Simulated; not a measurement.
Level of theory: DFT PBE, scalar-relativistic, plane waves, PAW. All cells share a 420 eV cutoff and Γ-centred k meshes spaced at most about 0.3 Å⁻¹ (about 0.25 or finer for metals, 2π included). No spin polarisation in the final relaxations.

These are static total energies at zero pressure.

Two forms of KAl₃O were relaxed alike.

A.

```
CELL_PARAMETERS angstrom
3.81915 0.00000 0.00000
0.00000 3.81915 0.00000
0.00000 0.00000 8.52294
ATOMIC_POSITIONS crystal
K 0.50000 0.50000 0.66106
Al 0.00000 0.50000 0.28692
Al 0.50000 0.00000 0.28692
Al 0.50000 0.50000 0.06003
O 0.00000 0.00000 0.39526
```

B.

```
CELL_PARAMETERS angstrom
3.16122 -3.18553 0.00000
3.16122 3.18553 0.00000
0.00000 0.00000 5.13002
ATOMIC_POSITIONS crystal
K 0.00000 0.00000 0.00000
Al 0.00000 0.50000 0.50000
Al 0.50000 0.00000 0.50000
Al 0.50000 0.50000 0.00000
O 0.50000 0.50000 0.50000
```

Question: Which form is favoured at zero pressure, and by what margin per atom?

Answer: A is lower, by 0.39 eV/atom. A has space group P4mm (No. 99), 24.9 Å³/atom and no gap on its mesh; B has space group Cmmm (No. 65), 20.7 Å³/atom and no gap. Counting Al or K atoms around O (for each partner element, those within 1.25 times its shortest distance or 1.15 times the sum of covalent radii, where it is the nearest in units of that sum or under 1.3; a plus sign parts groups by distance over the sum of covalent radii; the shortest distance is added where it exceeds 1.18 times the sum of covalent radii), A has O 4 and B has O 4+2 from 2.2 Å. The lower one is the more open, so pressure narrows the difference. In A, around K lie 1 Al at 3.40 Å, 4 O at 3.52 Å, 4 Al at 3.72 Å and 4 K at 3.82 Å; Al on a site of symmetry 2mm has 2 O at 2.12 Å, 6 Al at 2.70–2.72 Å and 2 K at 3.72 Å; around O lie 4 Al at 2.12 Å and 4 K at 3.52 Å; 1 more site not described. In B, K has 4 Al at 3.16–3.19 Å and 8 Al at 3.41 Å; Al on a site of symmetry 2/m is surrounded by 2 O at 2.24 Å, 4 Al at 3.16–3.19 Å, 4 Al at 3.41 Å and 4 K at 3.41 Å; O is surrounded by 4 Al at 2.24 Å and 2 Al at 2.57 Å; 1 more site not described. Both come from invented guesses. A third cell relaxed alike, in P4mm, lies 262 meV/atom below the lower of the two.

A magnetic state wasn't ruled out in cells without spin, among them P4mm. Cells relaxed within their symmetry can be saddle points.

Timing: 3 of the runs behind this (PBE cell relaxation; inputs of 5 atoms) took 1.7 to 5.3 min of wall time each, on one thread of Intel Xeon at 2.5 GHz (Skylake/Cascade Lake). Launch command: `dft run input.yaml --threads 1 --pin off --max-ram 2560MiB --backend cpu --events-out ev --progress --plain --runs-dir out`. The hosts were shared, and the program was a development build.
